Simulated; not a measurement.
**Notes on CuI2**

```
Cu I
1.0
     2.03815    3.53018    6.81065
    -2.03815    3.53018    0.00000
     2.03815    3.53018   -6.81065
Cu I
2 4
Direct
  0.00000 0.00000 0.00000
  0.50000 0.00000 0.50000
  0.29167 0.33334 0.04167
  0.79166 0.33334 0.54166
  0.20833 0.66666 0.45833
  0.70834 0.66666 0.95834
```

Single point with PBEsol, spin-orbit coupling. Cutoff 420 eV, PAW datasets, 5×5×5 Γ-centred k mesh, fermi-dirac filling (width 0.1 eV).

The state carries no moments; the state need not be the lowest.

- Stress: The pressure is -5.0 GPa (compression positive), so with the atoms held at these fractions the cell would first shrink; the forces are large, so a full relaxation may end otherwise.
- Charges: Bader charges in e: Cu +0.47, I -0.23. In the mean Cu gives up most and I takes most.
- Forces: The largest is on I5 (and as large on other atoms): 0.87 eV/Å, components (0.01, 0.00, 0.87). It makes 54° with the line to a nearest neighbour, Cu2 at 2.90 Å.
- Formation energy: 0.05 eV an atom against the elements' usual phases (free molecules for gases, crystals otherwise, with no correction for O₂ or N₂), so at this geometry it isn't bound against them. Relaxing would lower it.
- Electronic structure: It is a metal, with about 8.2 states/eV a cell as the mean within 0.25 eV of the Fermi level, mostly I p (72 %) and Cu d (27 %).

Origin: a known structure type with other elements, at an estimated volume, so it need not be a known compound. Caveats: the k mesh is coarse if the cell is a metal; the SCF threshold is loose for a stress.

Time and hardware: the run behind this (6 atoms in its input) took 13 min of wall time on 2 threads (processor not recorded). The program was a development build.
